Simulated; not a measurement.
# RuN

```xyz
2
Lattice="0.0000 2.2736 2.2736 2.2736 0.0000 2.2736 2.2736 2.2736 0.0000" Properties=species:S:1:pos:R:3 pbc="T T T"
Ru    0.0000    0.0000    0.0000
N     1.1368    1.1368    1.1368
```

Atom numbers follow the list: Ru1, N2.

The cell was built from the zincblende type and relaxed in the same program, and has space group F-43m; it needn't be a known or the stable phase.

Spin polarisation is left out, and whether a magnetic state lies lower isn't shown here.

All numbers are computed: DFT, PBE, all-electron LAPW, scalar-relativistic; DFT, PBE, PAW with the program's default frozen-core files, scalar-relativistic.

For LAPW: a Γ-centred 14×14×14 k mesh, Fermi–Dirac smearing of 0.08 eV, basis error target 1 meV/atom, no spin polarisation. PAW takes a cutoff of 420 eV at this cell. The runs share mesh, smearing and spin set-up. Values come from LAPW unless marked.

```yaml
Band_gap: "none: with an odd electron count and no spin polarisation the bands can't all be full, a metal in this set-up (spin order or a larger cell could open a gap)"
Pressure_at_this_cell: -0.01 GPa
Volume_per_atom: 11.75 Å³
```

(1) Give the computed value. Bader charges (from the PAW run).

(2) Löwdin charges (with 0.11 e of the cell spilling out of the atomic basis, so their sizes and signs hang on that basis): what does the calculation give?

(3) Give the computed value. Density of states at the Fermi level (0.2 eV bin).

Results:

(1) Ru1 +0.98, N2 -0.98 e.

(2) Ru1 0.66, N2 -0.56 e.

(3) 1.21 states/eV per cell.

Cost: of two timed runs behind this (inputs of 2 atoms), the shorter took 25 s of wall time and the longer 50 s, on one thread of Arm Neoverse V1. Launch command: `dft run input.yaml --threads 1 --pin off --max-ram 2048MiB --backend cpu --events-out ev --progress --plain --runs-dir out`. The hosts were shared, so the times are rough. The program was a development build.
